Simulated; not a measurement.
Cu Kα1 powder pattern (kinematic, no thermal factors).
| 2θ (°) | relative intensity | assignment |
| --- | --- | --- |
| 31.76 | 100 | 1 1 1 |
| 36.84 | 30 | 2 0 0 |
| 53.08 | 40 | 2 2 0 |
| 63.20 | 34 | 3 1 1 |
| 66.36 | 6 | 2 2 2 |
| 78.38 | 6 | 4 0 0 |
| 87.04 | 15 | 3 3 1 |
| 89.90 | 9 | 4 2 0 |

The pattern is computed from a structure relaxed with DFT PBE, scalar-relativistic, plane waves, PAW. No spin polarisation. Its elements are Be, S.

Q: Give the structure.

A: BeS.
Space group F-43m (No. 216). a = 4.876 Å, b = 4.876 Å, c = 4.876 Å, α = 90.00°, β = 90.00°, γ = 90.00°
```csv
atom,site,symmetry,x,y,z
Be,4d,-43m,0.2500,0.2500,0.7500
S,4b,-43m,0.5000,0.0000,0.0000
```

A pattern alone doesn't exclude other cells with like lines; this is the one computed.

The cell was reached from a generator's guess, though it ends in a space group that the Crystallography Open Database lists for this formula.

Wall-clock times with 2 atoms in the input, where recorded: PBE cell relaxation, 3.6 s; PBE single point, 29 s. They ran on one thread of Arm Neoverse N1. The times give a sense of scale, and aren't a controlled comparison. The hosts were shared with other jobs. The program was a development build.
